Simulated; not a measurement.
The cell is AlGaN₂, ordered on the zincblende lattice (R3m) with 8 atoms a cell; cell and atoms were relaxed with r2SCAN. The symmetry is R3m (No. 160, trigonal); a = 3.135 Å, c = 30.732 Å in the conventional setting, 10.90 Å³ an atom. Al has 4 N at 1.88–1.91 Å; Al has 4 N at 1.89–1.91 Å; Ga has 4 N at 1.93–1.96 Å; Ga has 4 N at 1.93–1.94 Å; N has 4 Al at 1.89–1.91 Å; N has 3 Al at 1.91 Å and 1 Ga at 1.96 Å; N has 4 Ga at 1.93–1.94 Å; N has 1 Al at 1.88 Å and 3 Ga at 1.93 Å.

```xyz
8
Lattice="1.5676 0.9051 10.2440 -1.5676 0.9051 10.2440 0.0000 -1.8102 10.2440" Properties=species:S:1:pos:R:3 pbc="T T T"
Al    1.5676    0.9051   10.2172
Al    0.0000    0.0000    7.7093
Ga    0.0000    0.0000   15.3938
Ga    0.0000    0.0000   23.0229
N     0.0000    0.0000    9.6042
N     0.0000    0.0000   17.3523
N     0.0000    0.0000   24.9669
N     0.0000    0.0000    1.8565
```

The questions ask for values computed with a plane-wave code on this geometry. The cell comes from a prototype generator: it can be a known phase or a hypothetical one. No magnetic order is allowed.

Question: What gap does PBE give, and where are the band edges?

Answer: The PBE gap is direct at Γ: 2.58 eV.

Question: How does the gap change from PBE to PBE+SOC (10×10×10)?

Answer: PBE+SOC gives a direct gap of 2.58 eV at Γ. The gap differs by 0.00 eV from PBE's.

Question: How does the gap change from PBE to r2SCAN (10×10×10)?

Answer: r2SCAN gives a direct gap of 3.07 eV at Γ. The gap differs by +0.49 eV from PBE's.

Question: What does HSE06 give for the gap (6×6×6 mesh)?

Answer: The HSE06 gap is direct at Γ: 3.87 eV. The gap differs by +1.29 eV from PBE's.

Question: What do these levels agree on?

Answer: r2SCAN covers 38 % of the step from PBE to HSE06, while HSE06 needs about 16 times r2SCAN's rough cost (on a coarser mesh). Spin-orbit coupling moves the least or the direct gap by up to 0.01 eV, so it can be left out where a tenth of an eV counts. All these functionals give a gap of the same kind, direct.

Only the levels marked +SOC include spin-orbit coupling.

Time and hardware: 7 timed runs behind this (inputs of 8 atoms) took 7.3 s to 2.8 min of wall time each (median 32 s), on 4 threads of AMD EPYC 9R14 (Zen 4). Among them: PBE band structure, 7.3 s; r2SCAN single point, 9.7 s; r2SCAN relaxation, 22 s; PBE relaxation, 40 s; HSE06 single point, 2.7 min. Launch command: `dft run input.yaml --threads 4 --pin off --max-ram 6451MiB --backend cpu --events-out ev --progress --plain --runs-dir out`. Each time covers all that its run computed. The hosts were shared, so the times are rough. The program was a development build.
